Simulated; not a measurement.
Computed with DFT PBE, scalar-relativistic, plane waves, PAW, and for the lanthanide a 4f-in-core norm-conserving potential. All cells share a 690 eV cutoff and Γ-centred k meshes spaced at most about 0.3 Å⁻¹ (about 0.25 or finer for metals, 2π included). No spin polarisation in the final relaxations.

These are static total energies at zero pressure.

Two forms of TbCl were relaxed alike.

A.

```
Tb Cl
1.0
     0.00000    2.79677    2.79677
     2.79677    0.00000    2.79677
     2.79677    2.79677    0.00000
Tb Cl
1 1
Direct
  0.00000 0.00000 0.00000
  0.50000 0.50000 0.50000
```

B.

```
Tb Cl
1.0
     3.72397    0.00000    0.00000
    -1.86199    3.22506    0.00000
     0.00000    0.00000    5.24626
Tb Cl
1 1
Cartesian
  0.0000 0.0000 0.0000
  0.0000 0.0000 2.6231
```

**Question.** Which would you expect to be lower, and how large is the difference?

**Answer.** B is lower, by 111 meV/atom. A has the rock salt type, space group Fm-3m (No. 225), 21.9 Å³/atom and no gap on its mesh; B has space group P6/mmm (No. 191), 31.5 Å³/atom and no gap. Counting Cl atoms around Tb (those within 1.25 times the shortest such distance or 1.15 times the sum of covalent radii, 1.27 where that leaves under three), A has Tb 6 and B has Tb 2. The lower one is the more open, so pressure narrows the difference. Both come from invented guesses.

Cells relaxed within their symmetry can be saddle points.

The lanthanide is trivalent by construction, without f bands, f moments or other valences.

Of two of the runs behind this (PBE cell relaxation; inputs of 2 atoms), the shorter needed 2.4 min of wall time and the longer 3 min, on one thread of Intel Xeon at 2.5 GHz (Skylake/Cascade Lake). Launch command: `dft run input.yaml --threads 1 --pin off --max-ram 2560MiB --backend cpu --events-out ev --progress --plain --runs-dir out`. The hosts were shared, so the times are rough. The program was a development build.
